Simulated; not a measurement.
What DFT gives for YbGePd

```
Ge Pd Yb
1.0
    -2.17418    3.47266    3.74412
     4.34836    0.00000    0.00000
     2.17418    3.47266   -3.74412
Ge Pd Yb
2 2 2
Direct
  0.65600 0.34100 0.97400
  0.02600 0.34100 0.34400
  0.22750 0.00570 0.21610
  0.78390 0.00570 0.77250
  0.63710 0.63710 0.36290
  0.20770 0.70770 0.79230
```

Method: r2SCAN, no spin polarisation; PAW, plane waves to 500 eV, 5×5×5 Γ-centred mesh, gaussian occupations (width 0.0375 eV), atoms fixed.

Q: Which atom feels the largest force, and which way?

A: The largest is on Ge1 (and as large on other atoms): 0.66 eV/Å, components (0.00, -0.63, -0.21). It makes 93° with the line to a nearest neighbour, Pd4 at 2.51 Å.

Q: How is the charge shared?

A: Bader charges in e: Yb +1.44, Ge -0.50, Pd -0.93. In the mean Yb gives up most and Pd takes most.

Q: What do density and ELF say about some of the short contacts?

A: Ge–Pd at 2.51 Å: least valence density 0.44 e/Å³ and ELF 0.40 there. Ge–Ge at 2.57 Å: least valence density 0.40 e/Å³ and ELF 0.65 there. Ge–Yb at 2.95 Å: least valence density 0.18 e/Å³ and ELF 0.12 there. These are pseudo-fields; inside the PAW spheres they differ from the all-electron ones.

Q: Is it stable against the elements?

A: -0.92 eV an atom against the elements' usual phases (free molecules for gases, crystals otherwise, with no correction for O₂ or N₂), so it is bound against them; other compounds may still compete. Relaxing would lower it.

Q: What happens at the Fermi level?

A: It is a metal, with about 39 states/eV a cell as the mean within 0.25 eV of the Fermi level, mostly Yb f (93 %).

Origin: a known structure type with other elements, at an estimated volume, so it need not be a known compound. Caveats: no spin polarisation, so a magnetic state may lie lower; the k mesh is coarse if the cell is a metal; f levels without a U or exact exchange are poorly placed.

Cost: the run behind this (6 atoms in its input) took 2.9 min (wall time) on one thread (processor not recorded). The program was a development build.
